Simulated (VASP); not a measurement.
# InGa3As4 (P-43m) in VASP: further runs, part 2 of 2

VASP 6.6.1. Earlier steps stand in the parts before.

## Step 3: Dielectric tensor, PBEsol

INCAR reads:

```
PREC = Accurate ; ENCUT = 600
EDIFF = 1E-8 ; ISMEAR = 0
SIGMA = 0.03 ; LREAL = False
LASPH = True ; NELM = 80
ALGO = Normal ; ISIF = 2
LWAVE = False ; LCHARG = False
GGA = PS ; LEPSILON = True
KPAR = 2
```

KPOINTS reads:

```
Automatic mesh
0
Monkhorst-Pack
  6 6 6
```

POSCAR reads:

```
InGa3As4                                
1.0
    5.7702296986     -0.0000000000     -0.0000000000
    0.0000000000     -5.7702296986     -0.0000000000
    0.0000000000     -0.0000000000     -5.7702296986
  In              Ga              As            
     1     3     4
Direct
     1.0000000000000000    0.5000000000000000    0.5000000000000000
     0.5000000000000000    1.0000000000000000    0.5000000000000000
     0.5000000000000000    0.5000000000000000    0.0000000000000000
     1.0000000000000000    1.0000000000000000    0.0000000000000000
     0.2594734411468919    0.2405265588531081    0.2405265588531081
     0.7405265588531080    0.7594734411468920    0.2405265588531081
     0.7405265588531080    0.2405265588531081    0.7594734411468920
     0.2594734411468919    0.7594734411468920    0.7594734411468920
```

Potentials or basis: VASP PAW PBE potentials, release 64 (In_d, Ga_d, As).

The run is started by

```console
$ cat potpaw_PBE.64/In_d/POTCAR potpaw_PBE.64/Ga_d/POTCAR potpaw_PBE.64/As/POTCAR > POTCAR
$ mpirun -np 2 vasp_std > vasp.out
```

OUTCAR:

```text
PREC = Accurate
   ENCUT = 600
   EDIFF = 1E-8
   ISMEAR = 0
   LREAL = False
   LASPH = True
   NELM = 80
   ISIF = 2
   GGA = PS
   LEPSILON = True

 ion  position               nearest neighbor table
   1  0.000  0.500  0.500-   5 2.59   6 2.59   7 2.59   8 2.59
   2  0.500  0.000  0.500-   5 2.47   6 2.47   7 2.47   8 2.47
   3  0.500  0.500  0.000-   5 2.47   6 2.47   7 2.47   8 2.47
   4  0.000  0.000  0.000-   5 2.47   6 2.47   7 2.47   8 2.47
   5  0.259  0.241  0.241-   2 2.47   3 2.47   4 2.47   1 2.59
   6  0.741  0.759  0.241-   2 2.47   3 2.47   4 2.47   1 2.59
   7  0.741  0.241  0.759-   2 2.47   3 2.47   4 2.47   1 2.59
   8  0.259  0.759  0.759-   2 2.47   3 2.47   4 2.47   1 2.59

  LATTYP: Found a simple cubic cell.
 ALAT       =     5.7702296986

  Lattice vectors:

 A1 = (   5.7702296986,   0.0000000000,   0.0000000000)
 A2 = (   0.0000000000,  -5.7702296986,   0.0000000000)
 A3 = (   0.0000000000,   0.0000000000,  -5.7702296986)

Analysis of symmetry for initial positions (statically):
=====================================================================
 Subroutine PRICEL returns:
 Original cell was already a primitive cell.

 Routine SETGRP: Setting up the symmetry group for a
 simple cubic supercell.

 Subroutine GETGRP returns: Found 24 space group operations
 (whereof  8 operations were pure point group operations)
 out of a pool of 48 trial point group operations.

The static configuration has the point symmetry D_2d.
 The point group associated with its full space group is T_d .

Analysis of symmetry for dynamics (positions and initial velocities):
=====================================================================
 Subroutine PRICEL returns:
 Original cell was already a primitive cell.

 Routine SETGRP: Setting up the symmetry group for a
 simple cubic supercell.

 Subroutine GETGRP returns: Found 24 space group operations
 (whereof  8 operations were pure point group operations)
 out of a pool of 48 trial point group operations.

The dynamic configuration has the point symmetry D_2d.
[... 660 lines left out ...]
  free energy    TOTEN  =        -8.14946201 eV

  energy without entropy =       -8.14946201

------------------------ aborting loop because EDIFF is reached ----------------------------------------

[... ionic steps 2 to 2 ...]

--------------------------------------- Ionic step        3  -------------------------------------------

 Free energy of the ion-electron system (eV)
  ---------------------------------------------------
  ---------------------------------------------------
  free energy    TOTEN  =        -8.14890157 eV

  energy without entropy =       -8.14890157

------------------------ aborting loop because EDIFF is reached ----------------------------------------

 PIEZOELECTRIC TENSOR FIELD DIRECTION 3  (e Angst)
 -----------------------------------------------------------------------------
    -0.00155-10.06442  0.00000           ( -0.00000 -0.07457  0.00000)
   -10.06442 -0.00155  0.00000           ( -0.07457 -0.00000  0.00000)
     0.00000  0.00000  0.01075           (  0.00000  0.00000  0.00000)

 PIEZOELECTRIC TENSOR FIELD DIRECTION 3  (C/m^2)
 -----------------------------------------------------------------------------
    -0.00013 -0.83931  0.00000
    -0.83931 -0.00013  0.00000
     0.00000  0.00000  0.00090

 MACROSCOPIC STATIC DIELECTRIC TENSOR (including local field effects in DFT)
 ------------------------------------------------------
          15.443035     0.000000     0.000000
          -0.000000    15.443035     0.000000
           0.000000     0.000000    15.443035
 ------------------------------------------------------

 PIEZOELECTRIC TENSOR (including local field effects)  for field in x, y, z        (e  Angst)
          XX          YY          ZZ          XY          YZ          ZX
  --------------------------------------------------------------------------------
  x     0.00000     0.00000     0.00000     0.00000   -10.07427    -0.00000
  y     0.00000     0.00000    -0.00000     0.00000    -0.00000   -10.07427
  z     0.00000     0.00000     0.00000   -10.07427     0.00000    -0.00000

 PIEZOELECTRIC TENSOR (including local field effects)  for field in x, y, z        (C/m^2)
          XX          YY          ZZ          XY          YZ          ZX
  --------------------------------------------------------------------------------
  x     0.00000     0.00000     0.00000     0.00000    -0.84013    -0.00000
  y     0.00000     0.00000    -0.00000     0.00000    -0.00000    -0.84013
  z     0.00000     0.00000     0.00000    -0.84013     0.00000    -0.00000

 BORN EFFECTIVE CHARGES (including local field effects) (in |e|, cummulative output)
 ---------------------------------------------------------------------------------
 ion    1
    1     2.34244     0.00000     0.00000
    2    -0.00000     2.34244     0.00000
    3     0.00000    -0.00000     2.34244
 ion    2
    1     2.10526     0.00000     0.00000
    2    -0.00000     2.10526    -0.00000
    3     0.00000     0.00000     2.53346
 ion    3
    1     2.10526     0.00000     0.00000
    2     0.00000     2.53346     0.00000
    3     0.00000    -0.00000     2.10526
 ion    4
    1     2.53346     0.00000     0.00000
    2    -0.00000     2.10526     0.00000
    3     0.00000    -0.00000     2.10526
 ion    5
    1    -2.27160     0.14847     0.14847
    2     0.14847    -2.27160     0.14847
    3     0.14847     0.14847    -2.27160
 ion    6
    1    -2.27160     0.14847    -0.14847
    2     0.14847    -2.27160    -0.14847
    3    -0.14847    -0.14847    -2.27160
 ion    7
    1    -2.27160    -0.14847     0.14847
    2    -0.14847    -2.27160    -0.14847
    3     0.14847    -0.14847    -2.27160
 ion    8
    1    -2.27160    -0.14847    -0.14847
    2    -0.14847    -2.27160     0.14847
    3    -0.14847     0.14847    -2.27160
```

OSZICAR:

```text
N       E                     dE             d eps       ncg     rms          rms(c)
DAV:   1     0.674253938144E+03    0.67425E+03   -0.36004E+04   895   0.244E+03
DAV:   2     0.787165563997E+02   -0.59554E+03   -0.58224E+03   900   0.605E+02
DAV:   3    -0.287307712433E+02   -0.10745E+03   -0.10235E+03   974   0.203E+02
[... 11 lines left out ...]
RMM:  37    -0.814890152836E+01    0.75411E-06   -0.54773E-05  5931   0.262E-03    0.353E-05
RMM:  38    -0.814890225239E+01   -0.72403E-06   -0.30451E-05  5924   0.261E-03    0.239E-05
RMM:  39    -0.814890141345E+01    0.83894E-06   -0.53953E-05  5919   0.263E-03    0.344E-05
RMM:  40    -0.814890236603E+01   -0.95258E-06   -0.21734E-05  5917   0.262E-03    0.271E-05
RMM:  41    -0.814890147584E+01    0.89019E-06   -0.44563E-05  5908   0.263E-03    0.323E-05
RMM:  42    -0.814890236624E+01   -0.89040E-06   -0.22876E-05  5907   0.262E-03    0.262E-05
RMM:  43    -0.814890157175E+01    0.79449E-06   -0.56521E-05  5903   0.263E-03    0.305E-05
```

stdout:

```text
POSCAR found type information on POSCAR InGaAs
 POSCAR found :  3 types and       8 ions
 scaLAPACK will be used
 -----------------------------------------------------------------------------
|                                                                             |
|                                                                             |
|     You enforced a specific xc type in the INCAR file but a different       |
[... 28 lines left out ...]
  Direction:   1
 dielectric tensor                  component  1 :    15.443     5.825     0.000
 Linear response to external field, progress :
  Direction:   2
 dielectric tensor                  component  2 :    -0.001    15.443    -4.544
 Linear response to external field, progress :
  Direction:   3
 dielectric tensor                  component  3 :    -1.157    -5.186    15.443
 Born effective charges drift removed
```

Wall time 24 min (2 MPI ranks of Intel Xeon 6975P-C (Granite Rapids), shared host); peak memory 0.95 GiB.

Results:

```
Electronic dielectric tensor (diagonal) : 15.44
Born charges (mean of the diagonal)     : In +2.34; Ga +2.25; As -2.27 e
```

Electronic dielectric tensor:
```
15.44  0.00  0.00
 0.00 15.44  0.00
 0.00  0.00 15.44
```

Born effective charge tensors (e):
atom 1, In
```
2.34 0.00 0.00
0.00 2.34 0.00
0.00 0.00 2.34
```
atom 2, Ga
```
2.11 0.00 0.00
0.00 2.11 0.00
0.00 0.00 2.53
```
atom 3, Ga
```
2.11 0.00 0.00
0.00 2.53 0.00
0.00 0.00 2.11
```
atom 4, Ga
```
2.53 0.00 0.00
0.00 2.11 0.00
0.00 0.00 2.11
```
atom 5, As
```
-2.27  0.15  0.15
 0.15 -2.27  0.15
 0.15  0.15 -2.27
```
atom 6, As
```
-2.27  0.15 -0.15
 0.15 -2.27 -0.15
-0.15 -0.15 -2.27
```
atom 7, As
```
-2.27 -0.15  0.15
-0.15 -2.27 -0.15
 0.15 -0.15 -2.27
```
atom 8, As
```
-2.27 -0.15 -0.15
-0.15 -2.27  0.15
-0.15  0.15 -2.27
```
